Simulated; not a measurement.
# Ga2S3: relaxing cell and atoms

The start is Ga2S3, a known structure type filled with other elements, at an estimated volume. Where does it settle when we relax cell and atoms, and what is it like there?

All numbers below are computed with an electronic-structure code (DFT, r2SCAN, no spin polarisation, plane waves, PAW).

### Step 1. Geometry

Cell: a = 6.262 Å, b = 6.314 Å, c = 6.783 Å, α = 63.98°, β = 89.59°, γ = 120.34°. Nearest neighbours (Å) of the first eight atoms: Ga1: 4 S at 2.16 to 2.56; Ga2: 4 S at 2.04 to 2.63; Ga3: 4 S at 2.08 to 2.19; Ga4: 4 S at 2.11 to 2.57; S5: 2 Ga at 2.09 to 2.16; S6: 2 Ga at 2.04 to 2.57; S7: 3 Ga at 2.11 to 2.43; S8: 3 Ga at 2.14 to 2.41.

Structure file:

```xyz
10
Lattice="-0.0334 6.2613 -0.0461 5.4658 -3.1597 0.0650 3.5203 0.0243 -5.7978" Properties=species:S:1:pos:R:3 pbc="T T T"
Ga    3.2867    2.4609   -4.9286
Ga    1.8542    3.9215   -2.1168
Ga    5.5082   -0.5369   -5.2398
Ga    3.7087    0.1401   -2.2433
S     3.6609    0.4070   -5.4720
S     6.8759    2.4303   -3.1372
S     5.5307   -0.5517   -3.0517
S     3.5770    0.7356   -0.0348
S     5.4125    3.6801   -5.6656
S     3.7510    2.2277   -2.7899
```

It starts from an earlier solution of the starting cell (checkpoint.read).

### Step 2. The relaxation

input.yaml

```yaml
crystal:
  lattice:
    - [-0.03342647, 6.26130213, -0.04613849]
    - [5.46577298, -3.15967916, 0.06497089]
    - [3.52025316, 0.02434815, -5.79783162]
  atoms:
    - { symbol: Ga, position: [0.419074, 0.058127, 0.84739] }
    - { symbol: Ga, position: [0.680892, 0.11094, 0.360928] }
    - { symbol: Ga, position: [0.1247, 0.424039, 0.907513] }
    - { symbol: Ga, position: [0.237305, 0.428905, 0.38983] }
    - { symbol: S, position: [0.092876, 0.062513, 0.943764] }
    - { symbol: S, position: [0.846469, 0.91242, 0.544583] }
    - { symbol: S, position: [0.248344, 0.67083, 0.531901] }
    - { symbol: S, position: [0.445904, 0.650875, 0.009751] }
    - { symbol: S, position: [0.769108, 0.366892, 0.975178] }
    - { symbol: S, position: [0.545553, 0.379743, 0.481116] }
kpoints:
  mp_grid: { grid: [4, 4, 3], shift: [0.0, 0.0, 0.0] }
magnetization:
  spin_polarized: false
scf:
  occupations: { method: fermi_dirac }
  lower_state_search: "off"
hamiltonian:
  pseudopotentials: { kind: paw }
  xc: r2scan
basis:
  ecutwfc: 500
  fft_grid_basis: typed
relax:
  max_steps: 80
  cell: { p_target: 0.0 }
output:
  forces: true
  stress: true
  eigenvalues: true
  populations: true
  elf: true
  write_potential: true
  volumetric_format: npy
  dos:
    e_range: [-12, 8]
    de: 0.05
    projected: { site_lists: { Ga: [Ga], S: [S] } }
  write_density: true
  bader: false
checkpoint:
  read: saved_state
```

Started as:

```bash
dft run input.yaml --threads 2 --pin off --max-ram 2560MiB --backend cpu --events-out ev --progress --plain --runs-dir out
```

Log, cut to the lines that bear on the results:

```text
Warning: RAYON_NUM_THREADS=2 ignored (pool sized by the plan → 2); use --threads N
[...]
Pseudopotentials: kind: paw
Pseudopotential: Ga, paw, valence charge 13, recommended cutoff 500 eV (meta_gga), Ga.paw
Pseudopotential: S, paw, valence charge 6, recommended cutoff 500 eV (meta_gga), S.paw
Functional definition: r2SCAN
[...]
Crystal: 10 atoms, lattice volume = 198.719 Å³
Basis set: ecut = 500 eV, 5067 PW (Γ), exchange–correlation on 192×192×200 points (64 copies of the dense FFT grid, shifted against one another)
Bands: 54, of which v1, the nominal top of the filled ones, is band 44 counted from 1 (43 counted from 0)
Symmetry: 1 space group operations
Space group: P1 (ITA 1), of the structure as read, at distance tolerance 5.8e-5 Å
k-points: 26 of 48 (time reversal used)
[...]
SCF iter   1: F=-20600.078323 eV  HF=-20600.075173 eV  |F-HF|=3.15e-3  |Δ(HF+E_count)|=         —  Δρ=9.41e-4  dr2=5.29e-4  dr2_τ=2.03e-4  ethr=9.42e-7  ⟨swp⟩=3.1  Hψ=9448  notcnv=0
[...]
relax step   1: F+E_penalty+E_count = -20600.07862516 eV  Δ(F+E_penalty+E_count) = +0.000e0 eV  max|allowed force component| = 3.909e0 eV/Å  Δτ_max = 0.0000 Å  P = +10.969 GPa  Ω = 198.719 Å³  (6 SCF iters, dr2 threshold 1.00e-7 eV, accepted)
[...]
relax step   4: F+E_penalty+E_count = -20604.08954058 eV  Δ(F+E_penalty+E_count) = -9.851e-2 eV  max|allowed force component| = 3.620e-2 eV/Å  Δτ_max = 0.0693 Å  P = -0.016 GPa  Ω = 219.399 Å³  energy of the carried Pulay correction = -5.160e-3 eV  (7 SCF iters, dr2 threshold 1.00e-6 eV, accepted)
[...]
relax step   5: F+E_penalty+E_count = -20604.09123590 eV  Δ(F+E_penalty+E_count) = -1.695e-3 eV  max|allowed force component| = 1.420e-2 eV/Å  Δτ_max = 0.0166 Å  P = -0.061 GPa  Ω = 219.674 Å³  energy of the carried Pulay correction = -5.225e-3 eV  (6 SCF iters, dr2 threshold 1.33e-7 eV, accepted)
[...]
```

### Step 3. More of the same log

The log, continued:

```text
iter 1 solved again at ethr=2.15e-6 eV; its pass at ethr=3.10e-3 eV (dr2=1.89e-3 eV) is discarded
SCF iter   1: F=-20604.090641 eV  HF=-20604.088406 eV  |F-HF|=2.23e-3  |Δ(HF+E_count)|=         —  Δρ=1.42e-3  dr2=1.78e-3  dr2_τ=4.56e-3  ethr=2.15e-6  ⟨swp⟩=2.7  Hψ=6820  notcnv=0
preconditioner: auto → Resta (q_TF=auto, 2.343 Å⁻¹)  ε∞=3.6  [insulator: Δε(μ)=2.329 eV  Ē_g=14.605 eV  σ=0.100 eV  W_gap=1.00  n_scr=52 (ndim 8)  ℏωp=23.5 eV  f_vac=0.028  D(μ)=0.00/eV (n_scr^D=0)  ε∞_Penn≈3.6]
SCF iter   2: F=-20604.091471 eV  HF=-20604.091428 eV  |F-HF|=4.28e-5  |Δ(HF+E_count)|=   3.02e-3  Δρ=7.50e-4  dr2=4.58e-4  dr2_τ=6.28e-6  ethr=2.02e-6  ⟨swp⟩=2.1  Hψ=2655  notcnv=0
SCF iter   3: F=-20604.091512 eV  HF=-20604.091498 eV  |F-HF|=1.40e-5  |Δ(HF+E_count)|=   7.02e-5  Δρ=1.44e-4  dr2=3.46e-5  dr2_τ=1.38e-6  ethr=5.21e-7  ⟨swp⟩=3.0  Hψ=2652  notcnv=0
SCF iter   4: F=-20604.091516 eV  HF=-20604.091516 eV  |F-HF|=9.76e-9  |Δ(HF+E_count)|=   1.75e-5  Δρ=3.82e-5  dr2=3.05e-6  dr2_τ=1.84e-7  ethr=3.94e-8  ⟨swp⟩=2.0  Hψ=2414  notcnv=0
SCF iter   5: F=-20604.091501 eV  HF=-20604.091502 eV  |F-HF|=5.69e-7  |Δ(HF+E_count)|=   1.39e-5  Δρ=1.63e-5  dr2=5.49e-7  dr2_τ=9.42e-9  ethr=3.47e-9  ⟨swp⟩=2.0  Hψ=2548  notcnv=0
SCF iter   6: F=-20604.091502 eV  HF=-20604.091502 eV  |F-HF|=3.43e-8  |Δ(HF+E_count)|=   6.77e-8  Δρ=5.69e-6  dr2=6.51e-8  dr2_τ=3.37e-9  ethr=6.24e-10  ⟨swp⟩=2.0  Hψ=2548  notcnv=0
SCF iter   7: F=-20604.091502 eV  HF=-20604.091502 eV  |F-HF|=5.02e-9  |Δ(HF+E_count)|=   6.12e-8  Δρ=1.83e-6  dr2=6.27e-9  dr2_τ=2.29e-10  ethr=2.43e-11  ⟨swp⟩=9.7  Hψ=9927  notcnv=0
SCF 6 converged in 7 iterations: F = -20604.091502 eV  dr2 = 6.27e-9
relax step   6: F+E_penalty+E_count = -20604.09150195 eV  Δ(F+E_penalty+E_count) = -2.661e-4 eV  max|allowed force component| = 1.565e-2 eV/Å  Δτ_max = 0.0183 Å  P = +0.017 GPa  Ω = 219.547 Å³  energy of the carried Pulay correction = -5.195e-3 eV  (7 SCF iters, dr2 threshold 2.14e-8 eV, accepted)
Crystal: 10 atoms, lattice volume = 219.585 Å³
iter 1 solved again at ethr=3.92e-7 eV; its pass at ethr=3.10e-3 eV (dr2=3.45e-4 eV) is discarded
SCF iter   1: F=-20604.091529 eV  HF=-20604.091042 eV  |F-HF|=4.87e-4  |Δ(HF+E_count)|=         —  Δρ=6.19e-4  dr2=3.29e-4  dr2_τ=7.03e-4  ethr=3.92e-7  ⟨swp⟩=3.9  Hψ=7492  notcnv=0
preconditioner: auto → Resta (q_TF=auto, 2.343 Å⁻¹)  ε∞=3.6  [insulator: Δε(μ)=2.331 eV  Ē_g=14.604 eV  σ=0.100 eV  W_gap=1.00  n_scr=54 (ndim 8)  ℏωp=23.5 eV  f_vac=0.028  D(μ)=0.00/eV (n_scr^D=0)  ε∞_Penn≈3.6]
SCF iter   2: F=-20604.091694 eV  HF=-20604.091684 eV  |F-HF|=1.05e-5  |Δ(HF+E_count)|=   6.42e-4  Δρ=3.24e-4  dr2=7.84e-5  dr2_τ=1.18e-6  ethr=3.74e-7  ⟨swp⟩=2.0  Hψ=2568  notcnv=0
SCF iter   3: F=-20604.091703 eV  HF=-20604.091699 eV  |F-HF|=3.15e-6  |Δ(HF+E_count)|=   1.54e-5  Δρ=6.83e-5  dr2=6.54e-6  dr2_τ=2.25e-7  ethr=8.91e-8  ⟨swp⟩=2.3  Hψ=2684  notcnv=0
SCF iter   4: F=-20604.091690 eV  HF=-20604.091690 eV  |F-HF|=1.11e-7  |Δ(HF+E_count)|=   9.07e-6  Δρ=1.56e-5  dr2=5.64e-7  dr2_τ=3.36e-8  ethr=7.43e-9  ⟨swp⟩=3.0  Hψ=2548  notcnv=0
SCF iter   5: F=-20604.091690 eV  HF=-20604.091691 eV  |F-HF|=9.26e-9  |Δ(HF+E_count)|=   2.03e-7  Δρ=4.68e-6  dr2=5.52e-8  dr2_τ=1.77e-9  ethr=6.41e-10  ⟨swp⟩=2.0  Hψ=2534  notcnv=0
SCF iter   6: F=-20604.091691 eV  HF=-20604.091691 eV  |F-HF|=1.63e-8  |Δ(HF+E_count)|=   2.25e-8  Δρ=2.30e-6  dr2=9.15e-9  dr2_τ=2.66e-10  ethr=1.74e-11  ⟨swp⟩=9.2  Hψ=10382  notcnv=0
SCF iter   7: F=-20604.091691 eV  HF=-20604.091691 eV  |F-HF|=6.48e-10  |Δ(HF+E_count)|=   4.12e-9  Δρ=7.65e-7  dr2=9.90e-10  dr2_τ=5.00e-11  ethr=1.04e-11  ⟨swp⟩=8.0  Hψ=9471  notcnv=0
SCF 7 converged in 7 iterations: F = -20604.091691 eV  dr2 = 9.90e-10
relax step   7: F+E_penalty+E_count = -20604.09169052 eV  Δ(F+E_penalty+E_count) = -1.886e-4 eV  max|allowed force component| = 1.819e-3 eV/Å  Δτ_max = 0.0058 Å  P = +0.004 GPa  Ω = 219.585 Å³  energy of the carried Pulay correction = -5.204e-3 eV  (7 SCF iters, dr2 threshold 1.53e-8 eV, accepted)
Basis set: ecut = 500 eV, 5559 PW (Γ), exchange–correlation on 192×192×216 points (64 copies of the dense FFT grid, shifted against one another)
Initial wavefunctions: pseudopotential atomic-orbital guess (no wavefunctions were taken with the density)
iter 1 solved again at ethr=2.36e-7 eV; its pass at ethr=3.10e-3 eV (dr2=2.08e-4 eV) is discarded
SCF iter   1: F=-20604.098109 eV  HF=-20604.096980 eV  |F-HF|=1.13e-3  |Δ(HF+E_count)|=         —  Δρ=2.75e-4  dr2=1.49e-5  dr2_τ=8.73e-6  ethr=2.36e-7  ⟨swp⟩=3.8  Hψ=9682  notcnv=0
preconditioner: auto → Resta (q_TF=auto, 2.343 Å⁻¹)  ε∞=3.6  [insulator: Δε(μ)=2.330 eV  Ē_g=14.604 eV  σ=0.100 eV  W_gap=1.00  n_scr=54 (ndim 8)  ℏωp=23.5 eV  f_vac=0.028  D(μ)=0.00/eV (n_scr^D=0)  ε∞_Penn≈3.6]
SCF iter   2: F=-20604.098116 eV  HF=-20604.097951 eV  |F-HF|=1.65e-4  |Δ(HF+E_count)|=   9.71e-4  Δρ=1.61e-4  dr2=1.16e-5  dr2_τ=9.47e-6  ethr=1.69e-8  ⟨swp⟩=2.0  Hψ=2652  notcnv=0
SCF iter   3: F=-20604.098116 eV  HF=-20604.098110 eV  |F-HF|=5.77e-6  |Δ(HF+E_count)|=   1.58e-4  Δρ=3.15e-5  dr2=3.83e-7  dr2_τ=4.80e-7  ethr=1.31e-8  ⟨swp⟩=2.0  Hψ=2553  notcnv=0
SCF iter   4: F=-20604.098058 eV  HF=-20604.098058 eV  |F-HF|=8.65e-8  |Δ(HF+E_count)|=   5.14e-5  Δρ=6.28e-6  dr2=5.34e-8  dr2_τ=6.05e-9  ethr=4.35e-10  ⟨swp⟩=2.0  Hψ=2548  notcnv=0
SCF iter   5: F=-20604.098059 eV  HF=-20604.098059 eV  |F-HF|=6.26e-9  |Δ(HF+E_count)|=   1.13e-7  Δρ=2.98e-6  dr2=1.56e-8  dr2_τ=1.36e-9  ethr=6.07e-11  ⟨swp⟩=2.0  Hψ=2548  notcnv=0
SCF iter   6: F=-20604.098059 eV  HF=-20604.098059 eV  |F-HF|=8.48e-10  |Δ(HF+E_count)|=   2.21e-9  Δρ=1.04e-6  dr2=1.49e-9  dr2_τ=1.02e-10  ethr=1.77e-11  ⟨swp⟩=2.0  Hψ=1803  notcnv=0
SCF iter   7: F=-20604.098059 eV  HF=-20604.098059 eV  |F-HF|=8.73e-11  |Δ(HF+E_count)|=   1.27e-9  Δρ=1.25e-7  dr2=1.42e-11  dr2_τ=6.83e-12  ethr=1.00e-12  ⟨swp⟩=5.0  Hψ=7646  notcnv=0
SCF 8 converged in 7 iterations: F = -20604.098059 eV  dr2 = 1.42e-11
relax step   8: F+E_penalty+E_count = -20604.09805851 eV  Δ(F+E_penalty+E_count) = -6.368e-3 eV  max|allowed force component| = 1.936e-3 eV/Å  Δτ_max = 0.0000 Å  P = +0.018 GPa  Ω = 219.585 Å³  stress off target by 2.21e-2 GPa  SCF on the basis re-selected at this cell (its energy is not comparable with the rows above)  (7 SCF iters)
basis re-selected at this cell: Δ(F+E_penalty+E_count) = -6.368e-3 eV, ΔP = +0.014 GPa vs the last step (what re-selecting the basis moved, of the pressure what is left beyond the Pulay correction that the steps carried, after the strain that the cell walked since its last selection, with what the two solves' SCF thresholds leave and, on support functions, any second-order correction that the steps lacked; it is no measure of the basis error at this ecutwfc). The dense FFT grid was sized anew with the basis: this SCF ran on 48×48×54 points, the steps before it on 48×48×50, so part of this shift can come from that change (see relax.cell in the input reference). This SCF's stress stands 2.21e-2 GPa from its target on what of the cell is left free (relax.cell.stress_tol is 5.00e-2 GPa) and its largest allowed force component is 1.94e-3 eV/Å (relax.f_tol is 1.00e-2 eV/Å): within both
SCF converged after 7 iterations
Free energy (F): -20604.098059 eV
Harris-Foulkes:  -20604.098059 eV  (|F-HF|=8.73e-11)
Internal energy: -20604.098056 eV  (E = F + TS)
E sigma→0 (E₀):  -20604.098057 eV
Entropy (-TS):   -0.000003 eV (-0.000 meV/atom)
Fermi energy:    6.378228 eV
--- Per-component energies (eV) ---
  E_band       = -427.856099
  E_kinetic    = 1097.424528
  E_local      = -10230.425710  (includes V_loc(G=0)·N_el)
  E_nonlocal   = 1888.300536
  E_hartree    = 4664.081096
  E_xc         = -796.045313
  E_vxc        = -799.597053  (∫ρ·V_xc dr)
  E_paw        = -11684.202553  (= ΣΔE_a)
  E_vpaw       = -1750.506443  (= ΣTr[D̂ρ^β])
  E_aug_tail   = -0.000162  (compensation charges beyond the density's cutoff)
  E_vtau       = 38.786079  (kinetic-family band-sum trace: ∫τ·v_τ [+ j·A + Jᵃ·Aᵃ] dr)
  E_ewald      = -5539.959598
  E_core_change = -3.270880  (= ΣΔE_core)
  E_smearing   = -0.000003  (= −TS)
  E_closure    = 0.000000  (closes the sum)
  Σ components = -20604.098059   (vs F -20604.098059, Δ=0.00e0)
--- Forces (eV/Å), atoms counted from 1 ---
  atom   1  Ga     0.00132116     0.00056497     0.00006628
  atom   2  Ga     0.00092240     0.00002934    -0.00055543
  atom   3  Ga    -0.00047392    -0.00095375    -0.00051964
  atom   4  Ga    -0.00076087     0.00067486    -0.00083082
  atom   5  S      0.00005985    -0.00085977     0.00046950
  atom   6  S      0.00023464     0.00099162     0.00084408
  atom   7  S      0.00117729     0.00057006     0.00033768
  atom   8  S      0.00115381    -0.00082551     0.00099329
  atom   9  S     -0.00169887     0.00041945    -0.00029744
  atom  10  S     -0.00193596    -0.00061328    -0.00050025
  max |Σ_I F_I| component: 7.24e-6 eV/Å
--- Stress (GPa, compression-positive) ---
        0.018681      -0.000316      -0.000057
       -0.000316       0.014245       0.000688
       -0.000057       0.000688       0.022058
  P = ⅓ Tr σ = 0.0183 GPa (0.183 kbar)
--- Band table (eV; the first three rows and the last of 26) ---
  k-point 0: bands = ["-10.3700", "-10.3423", "-10.3377", "-10.2939", "-10.2368", "-10.0610", "-10.0567", "-10.0488", "-10.0333", "-10.0316", "-10.0133", "-9.9947", "-9.9542", "-9.9428", "-9.9401", "-9.9381", "-9.9368", "-9.9307", "-9.9247", "-9.9212", "-9.4871", "-7.6850", "-7.4912", "-7.4895", "-6.8460", "-6.7437", "-2.1124", "-2.0212", "-1.8264", "0.5984", "0.8182", "0.9013", "1.4065", "1.6149", "1.6303", "2.3420", "2.5307", "2.9907", "3.5139", "3.7572", "4.0431", "4.3993", "4.5682", "5.1213", "7.4513", "7.9633", "8.5895", "8.9249", "9.8196", "10.2819", "10.7755", "11.0916", "11.2571", "11.4020"]
  k-point 1: bands = ["-10.3551", "-10.3475", "-10.3327", "-10.3035", "-10.2217", "-10.1497", "-10.0575", "-10.0483", "-10.0385", "-10.0351", "-10.0061", "-9.9978", "-9.9546", "-9.9492", "-9.9378", "-9.9367", "-9.9324", "-9.9319", "-9.9243", "-9.9189", "-9.0966", "-8.2563", "-7.4995", "-7.4994", "-6.7833", "-6.7522", "-1.9112", "-1.8658", "-0.8417", "0.3849", "0.6301", "0.8484", "1.3684", "1.6321", "1.6445", "2.0123", "2.4156", "2.4643", "3.3544", "3.7505", "3.9360", "4.0313", "4.4605", "4.6972", "8.2429", "8.4686", "8.9559", "9.2794", "9.5007", "10.0887", "10.8152", "11.3202", "11.3626", "11.7454"]
  k-point 2: bands = ["-10.3675", "-10.3400", "-10.3292", "-10.2997", "-10.2381", "-10.1378", "-10.0513", "-10.0419", "-10.0319", "-10.0313", "-10.0141", "-9.9931", "-9.9551", "-9.9474", "-9.9468", "-9.9377", "-9.9349", "-9.9296", "-9.9213", "-9.9189", "-9.1836", "-7.7988", "-7.6974", "-7.5499", "-6.8683", "-6.8665", "-1.9438", "-1.6405", "-1.5341", "0.4491", "0.4640", "1.2669", "1.5474", "1.6454", "2.1892", "2.4951", "2.6484", "2.8538", "3.0992", "3.3046", "3.6899", "3.7171", "4.2812", "4.9737", "8.2281", "8.4525", "8.8179", "8.8638", "9.6911", "10.3086", "10.3931", "10.8942", "11.4539", "11.5403"]
  k-point 25: bands = ["-10.3722", "-10.3489", "-10.3094", "-10.2682", "-10.2522", "-10.2078", "-10.0478", "-10.0406", "-10.0327", "-10.0279", "-10.0064", "-10.0016", "-9.9605", "-9.9522", "-9.9459", "-9.9390", "-9.9330", "-9.9253", "-9.9185", "-9.9144", "-8.6931", "-8.1526", "-7.9436", "-7.4918", "-7.0739", "-6.8539", "-1.7236", "-1.3097", "-0.9181", "-0.0517", "0.6676", "1.0613", "1.6092", "1.8600", "2.1073", "2.3191", "2.6192", "2.6581", "3.0592", "3.2583", "3.5100", "3.8818", "4.1853", "4.7055", "8.2151", "8.3637", "8.7265", "8.9972", "9.8759", "10.1112", "10.3974", "10.5318", "10.9452", "11.2368"]
--- Relaxed structure (7 steps of the walk, 7 accepted, 1 SCFs on fresh bases) ---
  F+E_penalty+E_count = -20604.09805851 eV   max|allowed force component| = 1.936e-3 eV/Å   (the final SCF, on the basis selected at the relaxed cell)
  cell:  # Å, volume = 219.5853 Å³
    - [-0.00014038672665628882, 6.457426754435076, -4.618456497942902e-5]
    - [5.624927931464762, -3.2286171655447173, 0.017296740998194227]
    - [3.6618474821009945, 0.0001582973846534566, -6.0342559107889855]
  atoms:
    - { symbol: Ga, position: [0.43538914618688024, 0.0902504508151647, 0.8696089467787997] }
    - { symbol: Ga, position: [0.6303936709730933, 0.09029709686473539, 0.3695880628473274] }
    - { symbol: Ga, position: [0.12565058302361587, 0.4082939831633754, 0.8794656770776597] }
    - { symbol: Ga, position: [0.2581733662754059, 0.4082958932856826, 0.3794743819008838] }
    - { symbol: S, position: [0.07914654337641475, 0.00403035089639836, 1.0136103356210573] }
    - { symbol: S, position: [0.9003861561640352, 1.0040445117928165, 0.5136225125272825] }
    - { symbol: S, position: [0.24156358240049852, 0.6820973859410352, 0.49639489323817987] }
    - { symbol: S, position: [0.4160512302101713, 0.682076421250062, -0.003593202318737947] }
    - { symbol: S, position: [0.748921010087559, 0.34794121320676097, 0.9868864578954082] }
    - { symbol: S, position: [0.5745497113023265, 0.34795669278396724, 0.4868959344321397] }
--- Löwdin populations: 10 sites ---
  site symbol       q [e]
     0     Ga     12.6425
     1     Ga     12.6425
     2     Ga     12.6335
     3     Ga     12.6335
     4      S      6.2434
     5      S      6.2434
     6      S      6.1356
     7      S      6.1356
     8      S      6.1368
     9      S      6.1368
  spilling = 0.004730 (of n_electrons = 88.000000)
```

Run time: 10 min. Hardware: 2 threads of an Arm CPU, shared host; peak memory 1.1 GiB.

Step by step:

| step | energy from step 1 (eV/cell) | largest force component (eV/Å) | pressure (GPa) | volume (Å³) |
| --- | --- | --- | --- | --- |
| 1 | 0.0000 | 3.9092 | 10.97 | 198.72 |
| 2 | -2.9572 | 1.7057 | 2.82 | 208.86 |
| 3 | -3.9124 | 0.5941 | 0.70 | 217.87 |
| 4 | -4.0109 | 0.0362 | -0.02 | 219.40 |
| 5 | -4.0126 | 0.0142 | -0.06 | 219.67 |
| 6 | -4.0129 | 0.0156 | 0.02 | 219.55 |
| 7 | -4.0131 | 0.0018 | 0.00 | 219.59 |
| 8 | -4.0194 | 0.0019 | 0.02 | 219.59 |

Step 1 is the start. Step 8 repeats the geometry before on a plane-wave basis chosen anew for that cell, so the energy can jump there without any move; the table keeps such jumps.

| input's cell | before | after | change |
| --- | --- | --- | --- |
| a (Å) | 6.262 | 6.457 | +3.1 % |
| b (Å) | 6.314 | 6.486 | +2.7 % |
| c (Å) | 6.783 | 7.058 | +4.1 % |
| α (°) | 63.98 | 63.41 | -0.57° |
| β (°) | 89.59 | 90.00 | +0.41° |
| γ (°) | 120.34 | 119.86 | -0.48° |
| volume (Å³/atom) | 19.87 | 21.96 | +10.5 % |

The largest move, 0.45 Å, apart from the change of the cell, is shared by several atoms, S6 among them.

### Step 4. Total and projected density of states

Counts of states in windows (eV from the Fermi level; tetrahedra), total and projected:

| from | to | total | Ga s | Ga p | S s | S p |
| --- | --- | --- | --- | --- | --- | --- |
| -9.0 | -8.0 | 2.48 | 1.02 | 0.12 | 0.09 | 1.23 |
| -8.0 | -7.0 | 3.41 | 1.11 | 0.23 | 0.29 | 1.74 |
| -7.0 | -6.0 | 1.97 | 0.39 | 0.23 | 0.22 | 1.11 |
| -6.0 | -5.0 | 4.51 | 0.14 | 1.21 | 0.11 | 2.99 |
| -5.0 | -4.0 | 6.63 | 0.10 | 1.36 | 0.13 | 4.94 |
| -4.0 | -3.0 | 8.14 | 0.09 | 0.84 | 0.23 | 6.86 |
| -3.0 | -2.0 | 6.66 | 0.04 | 0.35 | 0.17 | 5.97 |
| -2.0 | -1.0 | 2.17 | 0.01 | 0.06 | 0.01 | 2.05 |
| -1.0 | 0.0 | 0.00 | 0.00 | 0.00 | 0.00 | 0.00 |
| 0.0 | 1.0 | 0.00 | 0.00 | 0.00 | 0.00 | 0.00 |
| 1.0 | 2.0 | 2.46 | 0.84 | 0.48 | 0.26 | 0.66 |
| 2.0 | 3.0 | 5.54 | 1.83 | 0.96 | 0.39 | 1.81 |
| 3.0 | 4.0 | 4.72 | 0.27 | 2.41 | 0.30 | 0.91 |

On the mesh the valence top lies at -1.26 eV and the conduction bottom at 1.07 eV on this scale.

### Step 5. Atomic charges

Gathered by element (positive charge: electrons given up): Löwdin charges also hold the electrons that the projection spills.

| element | atoms | Löwdin charge (e) |
| --- | --- | --- |
| Ga | 4 | +0.36 to +0.37 |
| S | 6 | -0.24 to -0.13 |

The Löwdin projection spills 0.5 % of the electrons and depends on the orbitals chosen; where it disagrees with Bader's partition, neither is an observable.

(Continued in part 2 of 2.)
